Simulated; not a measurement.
A set of 12 reactions (hydrogenolysis), with CCSD(T)/CBS values in kJ/mol:

```tsv
reaction	ΔE
`F[SiH2]I` + H₂ → `F[SiH3]` + HI	69.6
`C=CC(C)(F)Cl` + H₂ → `CC(F)Cl` + `C=C`	-37.5
`CC(F)[SiH2]N` + H₂ → `N[SiH3]` + `CCF`	-37.8
`O[SiH]([SiH3])CCl` + H₂ → `O[SiH2][SiH3]` + `CCl`	-15.1
`O[Si](F)(F)[SiH3]` + H₂ → `O[SiH](F)F` + SiH₄	-31.4
`CN(C)BN` + H₂ → `BN` + `CNC`	79.1
`F/C(=C(\F)C(F)(F)F)C(F)(F)F` + H₂ → `F/C=C(\F)C(F)(F)F` + `FC(F)F`	-92.6
`CB(F)[SeH]` + H₂ → `CBF` + H₂Se	51.5
`O[Si](Br)(Br)Br` + H₂ → `Br[SiH](Br)Br` + H₂O	80.7
`[AlH2][CH2][InH2]` + H₂ → `[CH3][InH2]` + `[AlH3]`	10.8
`N=C=CF` + H₂ → `C=C=N` + H–F	-152.6
`N#C[O][GaH2]` + H₂ → `[GaH3]` + `N#CO`	90.3
```

Gas-phase electronic energies from the program, PBE0-D4/def2-TZVP geometries. CCSD(T)/CBS is the MP2 limit (def2-TZVPP, def2-QZVPP) plus CCSD(T) − MP2 in def2-TZVPP, frozen cores. This one scheme is used for every species. Double bonds are as drawn, so ΔE can hold a change between cis and trans. DFT in def2-TZVPP. B3LYP here is the variant with VWN-RPA as its local correlation; programs differ in this. Elements past krypton have def2 core potentials. For Br, Ga, I, In, Se outer-core shells are correlated without core-valence functions, which leaves a few kJ/mol of doubt a bond. Scalar relativity is left out up to krypton. Each species was taken in one conformer, which may not be the lowest.

Give the mean, mean absolute and largest difference (level minus CCSD(T)/CBS, kJ/mol) for: PBE-D4, r2SCAN-D4, B2PLYP, PBE0, B3LYP, HF/def2-TZVPP, MP2/def2-TZVPP, CCSD/def2-TZVPP, CCSD(T)/def2-TZVPP, HF/def2-QZVPP, MP2/def2-QZVPP, SCS-MP2/def2-QZVPP, MP2/CBS(def2), CCSD/CBS(def2). (Best estimate.)

The calculation gave: 
```tsv
level	mean	mean absolute	largest
PBE-D4	4.9	5.9	17.5
r2SCAN-D4	5.4	5.4	13.1
B2PLYP	-5.4	6.5	-9.4
PBE0	-5.6	7.3	-11.2
B3LYP	-10.0	12.0	-16.8
HF/def2-TZVPP	-24.7	24.7	-34.1
MP2/def2-TZVPP	2.6	4.5	7.8
CCSD/def2-TZVPP	-7.4	7.5	-14.8
CCSD(T)/def2-TZVPP	-2.2	3.1	-10.5
HF/def2-QZVPP	-24.8	24.8	-34.8
MP2/def2-QZVPP	3.9	5.8	8.6
SCS-MP2/def2-QZVPP	-2.1	3.4	-9.1
MP2/CBS(def2)	4.8	6.8	12.8
CCSD/CBS(def2)	-5.2	5.2	-7.6
```

The largest T1 diagnostic in the set is 0.015, for `N#C[O][GaH2]` (customary mark 0.02).

CCSD(T)/CBS is a level of theory with its own doubt, and the functionals carry their triple-zeta basis error, so these figures describe this set and don't rank the functionals.

Wall-clock times of runs on species here (2 to 14 atoms): PBE-D4/def2-TZVPP single point (37 runs), 0.1 to 6.5 s each on 2 to 8 threads, plus one NVIDIA H100 GPU for one of the runs; r2SCAN-D4/def2-TZVPP single point (37 runs), 0.2 to 8 s each on 2 to 8 threads, plus one NVIDIA H100 GPU for one of the runs; CCSD(T)/def2-QZVPP single point (19 runs), 0.15 to 54 s each on 2 to 4 threads, plus one NVIDIA H100 GPU for 5 of the runs; PBE0-D4/def2-TZVP vibrational analysis (34 runs), 0.15 s to 3.8 min each on 2 to 8 threads, plus one NVIDIA H100 GPU for 2 of the runs. They ran on various AMD EPYC, Arm Neoverse and Intel Xeon processors (where recorded). Some hosts and some GPUs were shared, and the program was a development build.
